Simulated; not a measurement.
# Two states of GdGa2

```
Ga Gd
1.0
     4.16198    0.00517   -0.00681
    -2.07651    3.54983   -0.01301
    -0.00664   -0.01848    4.03876
Ga Gd
2 1
Cartesian
  -0.0123 2.4150 2.0944
  2.0613 1.1538 1.9408
  4.1408 -0.0039 3.9889
```

Level: r2SCAN, with U_eff = 3.36 eV on Gd f (all-electron-ortho-atomic projectors); 500 eV; 5×5×5 (shifted by 0.5, 0, 0.5 steps) mesh; fermi-dirac occupations (width 0.0602 eV); the program, fixed geometry.

State A: Gd3 up (collinear spin). State B: no moments (no spin polarisation).

Q: Which state is lower, and how do they differ?

A: State A is lower by 2944.7 meV an atom at zero smearing; in free energy at this smearing B lies +2940.5 meV an atom from A.

```
state  free energy (meV/atom)  largest moment in a small sphere (μB)  net moment (μB/cell)  gap on mesh (eV)  pressure (GPa)  largest force (eV/Å)
    A                     0.0                                   7.14                  7.25             metal             6.5                  1.12
    B                  2940.5                                   0.00                  0.00             metal            11.2                  1.07
```

Origin: a cell with some sites substituted, so it need not be a known compound. Caveats: the k mesh is coarse if the cell is a metal; open f shell without moments.

Time and hardware: of two timed runs behind this (inputs of 3 atoms), the shorter took 78 s of wall time and the longer 1.9 min, on one thread (processor not recorded). The program was a development build.
